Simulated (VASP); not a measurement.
# Ce: relaxation of the cell

Ce, Fm-3m (no. 225), 1 atom in the cell. PBE; PAW potentials Ce (PBE set).

The cell is changed on purpose: volume scaled by 0.95.

What the run is for: cell; Relaxation passes: 3.

## Input

INCAR.step1:
```
SYSTEM = Ce
  GGA = PE
  ISPIN = 2
  MAGMOM = 1
  LORBIT = 11
  ISMEAR = 1
  SIGMA = 0.05
  LWAVE = .False.
  LCHARG = .False.
  NSW = 80
  PREC = Accurate
  LASPH = .True.
  LREAL = .False.
  ALGO = Normal
  EDIFF = 1E-7
  NELM = 200
  GGA_COMPAT = .False.
  IBRION = 2
  ISIF = 3
  EDIFFG = -0.002
  NELMIN = 4
  ENCUT = 720
  LMAXMIX = 6
  KPAR = 8
  POTIM = 0.5
```

INCAR.step4, as INCAR.step1 but for:
```
- NSW = 80
- IBRION = 2
- ISIF = 3
- EDIFFG = -0.002
- NELMIN = 4
- POTIM = 0.5
+ ISIF = 2
```

KPOINTS:
```
Automatic mesh
0
Gamma
  12 12 12
  0 0 0
```

POSCAR.step1:
```
Ce
1.0
    0.0000000000      2.5368525656      2.5368525656
    2.5368525656      0.0000000000      2.5368525656
    2.5368525656      2.5368525656      0.0000000000
Ce
1
Direct
    0.0000000000      0.0000000000      0.0000000000
```

Commands (each step's output is kept before the next begins):
```
cat potpaw_PBE.64/Ce/POTCAR > POTCAR
cp INCAR.step1 INCAR
cp POSCAR.step1 POSCAR
mpirun -np 8 vasp_std > vasp.out
cp CONTCAR POSCAR
mpirun -np 8 vasp_std > vasp.out
cp CONTCAR POSCAR
mpirun -np 8 vasp_std > vasp.out
cp CONTCAR POSCAR
cp INCAR.step4 INCAR
mpirun -np 8 vasp_std > vasp.out
```

## Result

- Volume (A^3): 26.235
- Pressure left (GPa): 0.00
- Ionic steps: 6
- SCF steps in all: 108

Ionic steps (each pass sets up its plane waves anew for its first cell):

| Pass | Step | Energy (eV) | Volume (A^3/atom) | Pressure (GPa) | SCF steps |
|---|---|---|---|---|---|
| 1 | 1 | -5.80358 | 32.6524 | -5.05 | 17 |
| 1 | 2 | -5.91893 | 28.0262 | -2.36 | 17 |
| 1 | 3 | -5.93222 | 26.3517 | -0.12 | 13 |
| 1 | 4 | -5.93223 | 26.2348 | 0.01 | 10 |
| 2 | 5 | -5.93213 | 26.2348 | 0.00 | 17 |
| 3 | 6 | -5.93213 | 26.2348 | 0.00 | 17 |

The volume after each pass is 26.2348, 26.2348, 26.2348 A^3/atom.

VASP 6.6.1 took 94 s on 8 cores (AMD EPYC 9R45 (Zen 5)), a shared host.
